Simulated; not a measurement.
Theory: DFT PBE, scalar-relativistic, plane waves, PAW. All cells share a 420 eV cutoff and Γ-centred k meshes spaced about 0.3 Å⁻¹ or finer (0.25 for metals, 2π included). No spin polarisation.

Relaxed structures of LaHfO, with energies over the first row. Coordination counts O atoms around Hf and La (those within 1.25 times the shortest such distance or 1.15 times the sum of covalent radii, 1.27 where that leaves under three).

```json
{"#": "1", "form": "P4/mmm", "sites": "La 1d; Hf 1a; O 1b", "V (Å³/atom)": "19.8", "coordination": "La 4, Hf 2", "ΔE (meV/atom)": "0"}
{"#": "2", "form": "Pmmn", "sites": "La 2b; Hf 2a; O 2a", "V (Å³/atom)": "22.0", "coordination": "La 4, Hf 1", "ΔE (meV/atom)": "201"}
```

A further structure, relaxed alike:

```yaml
crystal:
  lattice:
    - [3.62294, 0.00000, 0.00000]
    - [-1.81147, 3.13756, 0.00000]
    - [0.00000, 0.00000, 5.74704]
  atoms:
    - { symbol: La, position: [0.66667, 0.33333, 0.50000] }
    - { symbol: Hf, position: [0.33333, 0.66667, 0.00000] }
    - { symbol: O, position: [0.66667, 0.33333, 0.00000] }
```

Task: Place it among the others.

Result: It falls between rows 1 and 2, 167 meV/atom above row 1, with space group P-6m2 (No. 187) and 21.8 Å³/atom. Counting O atoms around Hf and La, this cell has La 2, Hf 3 and row 1 has La 4, Hf 2. Around La lie 2 O at 2.87 Å, 6 Hf at 3.55 Å and 6 La at 3.62 Å; Hf is surrounded by 3 O at 2.09 Å, 6 La at 3.55 Å and 6 Hf at 3.62 Å; O is surrounded by 3 Hf at 2.09 Å and 2 La at 2.87 Å.

These runs have no spin–orbit coupling, which can matter for Hf. In P4/mmm, P-6m2 an odd number of electrons in the primitive cell allows no gap without spin; a larger cell or a magnetic state could open one. A magnetic state wasn't ruled out in cells without spin, among them P4/mmm, P-6m2. Row 1 has imaginary phonons (to 50i cm⁻¹), so it is a saddle point at this level. A kick in its own cell came back all the same. Other cells relaxed within their symmetry can be saddle points.

Wall time of the runs, where recorded: PBE cell relaxation (3 runs, 3 to 6 atoms), 28 s to 8.3 min each on one thread; PBE phonon run, 3.5 min on 3 threads. They ran on Intel Xeon 6975P-C (Granite Rapids). Launch command of the longest: `dft run input.yaml --threads 1 --pin off --max-ram 2560MiB --backend cpu --events-out ev --progress --plain --runs-dir out`. The times give a sense of scale, and aren't a controlled comparison. The hosts were shared with other jobs. The program was a development build.
